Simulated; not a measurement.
Computed with DFT PBE, scalar-relativistic, plane waves, PAW. All cells share a 420 eV cutoff and Γ-centred k meshes spaced at most about 0.3 Å⁻¹ (about 0.25 or finer for metals, 2π included). No spin polarisation.

All energies are static (0 K, no zero-point motion).

Two relaxed structures of ZrTi2B3:

1.

Space group Cmcm (No. 63). a = 3.370 Å, b = 26.651 Å, c = 3.115 Å, α = 90.00°, β = 90.00°, γ = 90.00°
```
atom  site  symmetry       x       y       z
  Zr    4c       m2m  0.5000  0.4477  0.7500
  Ti    4c       m2m  0.5000  0.2159  0.2500
  Ti    4c       m2m  0.5000  0.1262  0.7500
   B    4c       m2m  0.5000  0.0168  0.7500
   B    4c       m2m  0.0000  0.1525  0.2500
   B    4c       m2m  0.0000  0.1898  0.7500
```

2.

Space group Cmcm (No. 63). a = 10.136 Å, b = 8.833 Å, c = 3.125 Å, α = 90.00°, β = 90.00°, γ = 90.00°
```
atom  site  symmetry       x       y       z
  Zr    4c       m2m  0.5000  0.6485  0.7500
  Ti    8g       ..m  0.6663  0.1390  0.7500
   B    8g       ..m  0.8252  0.0554  0.2500
   B    4c       m2m  0.5000  0.0546  0.2500
```

Problem. Which placement of the atoms is lower in energy, and by how much?

Solution. Cell 1 is lower, by 7 meV/atom. The two share one framework of sites and differ in which element sits where. Cell 1 has space group Cmcm (No. 63), 11.7 Å³/atom and no gap on its mesh; cell 2 has space group Cmcm (No. 63), 11.7 Å³/atom and no gap. Counting B atoms around Ti and Zr (those within 1.25 times the shortest such distance or 1.15 times the sum of covalent radii, 1.27 where that leaves under three; a plus sign parts nearer from farther groups; a slash parts the counts of unlike sites), cell 1 has Zr 7, Ti 6+1/7 and cell 2 has Zr 7, Ti 6+1. Cell 1 and cell 2 both hold B–B chains. Both come from invented guesses.

The k mesh leaves some 4 meV/atom of noise in the energy of each metallic cell.
